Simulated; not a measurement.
The calculation used an electronic-structure code, DFT PBE, scalar-relativistic, plane waves, PAW. All cells share a 420 eV cutoff and Γ-centred k meshes spaced about 0.3 Å⁻¹ or finer (0.25 for metals, 2π included). Collinear spin where magnetic atoms keep a moment.

Temperature and zero-point effects are left out.

Two forms of Ta₂MnSb₂O were relaxed alike.

A. (ferromagnetic moments up to 2.1 μB)

```xyz
6
Lattice="3.2761 0.0000 0.0000 -1.6381 2.8372 0.0000 0.0000 0.0000 10.7089" Properties=species:S:1:pos:R:3 pbc="T T T"
Ta    1.6381    0.9457    9.3177
Ta    1.6381    0.9457    1.3913
Mn    1.6381    0.9457    5.3545
Sb    0.0000    0.0000    3.5169
Sb    0.0000    0.0000    7.1921
O     0.0000    0.0000    0.0000
```

B. (ferromagnetic moments up to 3.5 μB)

```xyz
6
Lattice="3.5174 0.0000 0.0000 -1.7587 3.0461 0.0000 0.0000 0.0000 10.0672" Properties=species:S:1:pos:R:3 pbc="T T T"
Ta    1.7587    1.0154    9.1062
Ta    0.0000    2.0308    0.9611
Mn    0.0000    0.0000    5.0336
Sb    0.0000    2.0308    6.8989
Sb    1.7587    1.0154    3.1683
O     0.0000    0.0000    0.0000
```

Task: Which would you expect to be lower, and how large is the difference?

Result: B is lower, by 54 meV/atom. A has space group P-6m2 (No. 187), 16.6 Å³/atom and no gap on its mesh; B has space group P-3m1 (No. 164), 18.0 Å³/atom and no gap. Counting Mn, Sb or Ta atoms around O (for each partner element, those within 1.25 times its shortest distance or 1.15 times the sum of covalent radii, where it is the nearest in units of that sum or under 1.3), A and B both have O 6. The lower one is the more open, so pressure narrows the difference. Both come from trial cells of a structure search, whose lowest cell (P4mm, 18.2 Å³/atom) lies 90 meV/atom below the lower of the two.

Spin–orbit coupling, which can matter for Sb and Ta, is left out. No Hubbard U is applied to the 3d shell of Mn. The magnetic state reached may not be the lowest. Cells relaxed within their symmetry can be saddle points. Some candidate types were left out of the draw beforehand, so a known form may be missing.

Time and hardware: 3 of the runs behind this (PBE cell relaxation; inputs of 6 atoms) took 12 to 17 min of wall time each, on one thread of Arm Neoverse N1. Launch command: `dft run input.yaml --threads 1 --pin off --max-ram 2560MiB --backend cpu --events-out ev --progress --plain --runs-dir out`. The hosts were shared, and the program was a development build.
